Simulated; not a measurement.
This guess for Si is about to be relaxed.

Space group I4/mcm (No. 140). a = 6.314 Å, b = 6.314 Å, c = 8.034 Å, α = 90.00°, β = 90.00°, γ = 90.00°
```csv
atom,site,symmetry,x,y,z
Si,4a,422,0.0000,0.0000,0.7500
Si,4d,m.mm,0.0000,0.5000,0.0000
Si,8h,m.2m,0.3680,0.8680,0.5000
```

All numbers below come from an electronic-structure code, DFT PBE, scalar-relativistic, plane waves, PAW. Cutoff 420 eV, Gaussian smearing, Γ-centred meshes. Cell and atoms relax first on a coarse mesh and then on a finer one. In between, the cell is made exact in the group found at 0.06 Å. In metals the finer mesh still leaves noise of several meV/atom or more. The steps can't lower the symmetry of their start. No spin polarisation.

A guess keeps its type if space group and coordination stay and the shape of the cell changes little (axis ratios within about 15 %, angles within 6°); the volume may change.

Task: Will the relaxed cell still be of the starting type?

Result: It doesn't keep its type. The symmetry goes from I4/mcm (No. 140) to P4/mmm (No. 123), and the primitive cell from 8 to 4 atoms. The volume per atom shrinks by 22.7 %, from 20.0 to 15.5 Å³. The shortest distance goes from 1.18 Å (Si–Si) to 2.46 Å (Si–Si). Counting neighbours within 15 % of an atom's shortest distance, the start has Si 1/2/8 and the end Si 6/8/10. In detail, at the end Si on a site of symmetry 4/mmm has 2 Si at 2.55 Å and 8 Si at 2.77 Å; around Si on a second site of symmetry 4/mmm lie 6 Si at 2.46–2.55 Å; Si on a site of symmetry mmm is surrounded by 4 Si at 2.46–2.55 Å and 4 Si at 2.77 Å.

```cif
data_structure
_symmetry_space_group_name_H-M 'P4/mmm'
_symmetry_Int_Tables_number 123
_cell_length_a 4.9226
_cell_length_b 4.9226
_cell_length_c 2.5535
_cell_angle_alpha 90.000
_cell_angle_beta 90.000
_cell_angle_gamma 90.000
_cell_volume 61.88
loop_
_atom_site_label
_atom_site_type_symbol
_atom_site_symmetry_multiplicity
_atom_site_Wyckoff_symbol
_atom_site_fract_x
_atom_site_fract_y
_atom_site_fract_z
_atom_site_occupancy
Si1 Si 1 b 0.00000 0.00000 0.50000 1
Si2 Si 1 c 0.50000 0.50000 0.00000 1
Si3 Si 2 f 0.50000 0.00000 0.00000 1
```

Energies count from the standard state of Si at the same level.

Task: At what energy does it end?

Result: +0.39 eV/atom. It lies above the standard state, so it could only be metastable.

The last run used a 10×10×18 mesh (in the run's order of axes) for its 4-atom cell and Gaussian smearing of 0.10 eV. Symmetry constrained the relaxation, so the result can be a saddle point. Another cell of Si relaxed alike, in Fd-3m, lies 0.39 eV/atom lower, so this cell isn't the stable form at this level.

In counts of neighbours, a slash parts the counts of unlike sites.

Wall time of the runs, where recorded: PBE single point (8 atoms), 12 s; PBE cell relaxation (3 runs, 2 to 8 atoms), 1.8 s to 2.3 min each. They ran on one thread of Intel Xeon at 2.5 GHz (Skylake/Cascade Lake) or Intel Xeon at 2.7 GHz. Launch command: `dft run input.yaml --threads 1 --pin off --max-ram 2560MiB --backend cpu --events-out ev --progress --plain --runs-dir out`. The times give a sense of scale, and aren't a controlled comparison. The hosts were shared, and the program was a development build.
